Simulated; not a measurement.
**Sc started on a Si site next to a N vacancy in β-Si3N4, 41 atoms, charge +1 (first site at 0.232, 0.406, 0.417 in fractions of the cell)**

All numbers come from an electronic-structure code (PAW, plane waves, no spin–orbit coupling) at the single k point (¼, ¼, ¼) without its symmetry partners. The atoms were relaxed with PBEsol in a fixed cell; other functionals are single points on those atoms unless said otherwise. The valence top and gap of the host come from its small cell on a dense mesh, with the band extrema sought between the mesh points, lined up by the mean potential, PBEsol gap 4.19 eV, HSE06 gap 5.76 eV, r²SCAN gap 4.98 eV. The charge correction uses an assumed dielectric constant of 8.

Cell: a = 7.625 Å, b = 7.625 Å, c = 8.731 Å, α = 90.00°, β = 90.00°, γ = 120.00°.

Nearest atoms after relaxation, from the placed atom (for vacancies from the middle of the vacant sites): N at 1.97 Å, N at 1.97 Å, N at 2.25 Å, Si at 2.88 Å, N at 2.90 Å, Si at 2.96 Å, Si at 2.96 Å, N at 3.08 Å.

Chemical potentials μ are those of reference phases of the elements at zero temperature by the same functional (the usual solids, diamond for C, grey Sn, and the molecules H2, N2, O2, F2, Cl2, Br2 and S8).

```csv
functional,E(defect) − E(host) − Σ nμ + q·E_VBM (eV),monopole (eV),alignment (eV),formation energy at E_F = VBM (eV),moment (μB),"wall time, shared host"
PBEsol,2.86,0.33,0.08,3.27,1.0,35 s on NVIDIA GB300 (relaxation)
```

Problem. Estimate the formation energy and moment that HSE06 gives on these atoms.

Solution. 2.33 eV at E_F = VBM (1.88 eV before the monopole term 0.33 eV and the alignment 0.12 eV), moment 1.0 μB. r²SCAN gives 3.05 eV.

HSE06 one-electron levels near the gap (the ten most localised at most), from the host's valence top, not corrected for the charge's images:

| level (eV) | spin | filling | atoms sharing it | element of the atom with most weight |
| --- | --- | --- | --- | --- |
| 4.30 | up | 0.00 | 3.8 | Sc |
| 4.52 | down | 0.00 | 4.5 | Sc |
| 4.97 | up | 0.00 | 4.1 | Sc |
| 5.02 | down | 0.00 | 3.2 | Sc |
| 5.41 | up | 0.00 | 3.9 | Sc |
| 5.57 | up | 0.00 | 3.1 | Sc |
| 5.59 | down | 0.00 | 4.0 | Sc |
| 5.79 | down | 0.00 | 3.6 | Sc |
| 5.85 | up | 0.00 | 3.6 | Sc |
| 5.91 | down | 0.00 | 3.6 | Sc |

r²SCAN one-electron levels near the gap (the ten most localised at most), from the host's valence top, not corrected for the charge's images:

| level (eV) | spin | filling | atoms sharing it | element of the atom with most weight |
| --- | --- | --- | --- | --- |
| 3.28 | up | 0.00 | 3.0 | Sc |
| 3.50 | down | 0.00 | 3.2 | Sc |
| 3.90 | up | 0.00 | 2.3 | Sc |
| 3.96 | down | 0.00 | 2.3 | Sc |
| 4.40 | up | 0.00 | 3.8 | Sc |
| 4.56 | up | 0.00 | 3.1 | Sc |
| 4.58 | down | 0.00 | 3.8 | Sc |
| 4.77 | down | 0.00 | 3.2 | Sc |
| 4.82 | up | 0.00 | 3.2 | Sc |
| 4.89 | down | 0.00 | 3.1 | Sc |

All elements are taken at their own reference at once; growth conditions shift these energies, within the limits that competing phases set.

One k point and a cell of this size can leave errors of several tenths of an eV in such numbers.

The ten listed levels are all empty and weighted most on Sc, and the lowest of them lie in the upper part of the gap with both HSE06 and r²SCAN. This fits Sc³⁺ with an empty 3d shell, so the moment of 1.0 μB probably does not come from a d¹ ion. Electron counting points instead to the vacancy: losing N leaves three electrons in Si-derived states, Sc in place of Si takes up one, and the positive charge removes another. The remaining unpaired electron probably sits in a dangling-bond combination on the Si atoms beside the vacancy, in an occupied state missing from the lists. The modest spin splitting of the lowest Sc levels would then reflect exchange with a spin centred mainly elsewhere.

The lower formation energy in HSE06 than in PBEsol may largely reflect a deeper valence top, which lowers the cost of a positive charge when the Fermi level is placed there. With only one charge state computed, neither a donor level nor the Fermi-level range in which this state is preferred follows.
